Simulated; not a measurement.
SnCl2 built on the 3R-MoS2 prototype, relaxed with r2SCAN+rVV10, was run in a plane-wave code under altered settings. All numbers are computed, without spin polarisation but where a row says otherwise.

```xyz
3
Lattice="2.0039 1.1570 6.2438 -2.0039 1.1570 6.2438 0.0000 -2.3139 6.2438" Properties=species:S:1:pos:R:3 pbc="T T T"
Sn    0.0000    0.0000    0.0016
Cl    0.0000    0.0000    7.9443
Cl    0.0000    0.0000    4.5419
```

The base run's other keys:
```yaml
kpoints:
  mp_grid: { grid: [6, 6, 6] }
hamiltonian:
  xc: pbe
scf:
  occupations: { method: fixed }
  n_extra_bands: 4
```

It takes 7 iterations with 1683 plane waves at 420 eV and 32 k points, and leaves a mean stress of +1.79 GPa. The gap over this mesh is 2.515 eV. It ran on 4 threads of Arm Neoverse N1 (shared host).

Outcomes, with energy and stress as changes against the base:
```csv
setting,outcome,ΔF (meV/atom),Δ mean stress (GPa),gap on the mesh (eV),iterations,wall time
scf.occupations: cold 0.001,converged,0.0,0.00,2.515,7,2.4 s
"kpoints.mp_grid.grid: [5, 5, 5]",converged,0.0,0.00,2.576,7,1.6 s
basis.ecutwfc: 500,converged,-0.4,0.00,2.515,7,2.7 s
basis.ecutwfc: 250,"converged, warned",+202,+0.11,2.531,7,1.3 s
scf.occupations: methfessel_paxton 0.2,converged,0.0,0.00,2.515,7,2.3 s
scf.mixing.preconditioner: resta,converged,0.0,0.00,2.515,7,2.3 s
scf.occupations: gaussian 0.05,converged,0.0,0.00,2.515,7,2.3 s
hamiltonian.dispersion: d3bj,converged,-212,-1.25,2.515,7,2.4 s
scf.occupations: fermi_dirac 0.05,converged,0.0,0.00,2.515,7,2.3 s
"kpoints.mp_grid.shift: [0.5, 0.5, 0.5]",converged,0.0,0.00,2.551,7,2.1 s
hamiltonian.dispersion: d4,"converged, warned",-232,-0.45,2.515,7,2.3 s
"kpoints.mp_grid.grid: [4, 4, 4]",converged,+0.6,+0.01,2.505,7,1.2 s
"kpoints.mp_grid.grid: [0, 4, 4]",refused,–,–,–,–,0.07 s
hamiltonian.dispersion: d2,refused,–,–,–,–,0.03 s
```
A dash marks a value that wasn't obtained or can't be compared. Stress is positive in compression. The base took 3.1 s.

- kpoints.mp_grid.grid: [5, 5, 5]. The free energy moves by 0.0 meV an atom, the mean stress by 0.00 GPa and the gap on the mesh by +0.061 eV (to 2.576). The gap changes mostly because other points are sampled; a mesh that misses a band edge overestimates it. The mesh is too coarse.
- basis.ecutwfc: 250. 785 plane waves in place of 1683. The free energy moves by +202 meV an atom, the mean stress by +0.11 GPa and the gap on the mesh by +0.015 eV (to 2.531). The basis is too small: these are errors of the cutoff. Warned: cutoff below recommended.
- hamiltonian.dispersion: d3bj. The free energy moves by -212 meV an atom, the mean stress by -1.25 GPa and the gap on the mesh by 0.000 eV (to 2.515). A pairwise correction adds to energy, forces and stress after the SCF and leaves the bands alone.
- hamiltonian.dispersion: d4. The free energy moves by -232 meV an atom, the mean stress by -0.45 GPa and the gap on the mesh by 0.000 eV (to 2.515). D4, pair terms with charge-dependent coefficients and a three-body term, adds to energy, forces and stress after the SCF and leaves the bands alone. Warned: dispersion switch in reach.
- kpoints.mp_grid.grid: [0, 4, 4]. The program doesn't start. Error: invalid value for `kpoints.mp_grid.grid`: each dimension must be in 1..=255
- hamiltonian.dispersion: d2. The program doesn't start. Error: YAML parse error: line 14 column 15: hamiltonian.dispersion: `d2` is not `none`, `rvv10`, `d3bj`, `d3bjatm`, `d4` or a map `{method: …, s8: …, a1: …, a2_bohr: …}` (numbers without units, a2 in bohr) or `{method: …, functional: …}`

Within 1 meV an atom, 0.1 GPa and 0.005 eV of the base stay: scf.occupations: cold 0.001; basis.ecutwfc: 500; scf.occupations: methfessel_paxton 0.2; scf.mixing.preconditioner: resta; scf.occupations: gaussian 0.05; scf.occupations: fermi_dirac 0.05.

Spin-orbit coupling is left out.
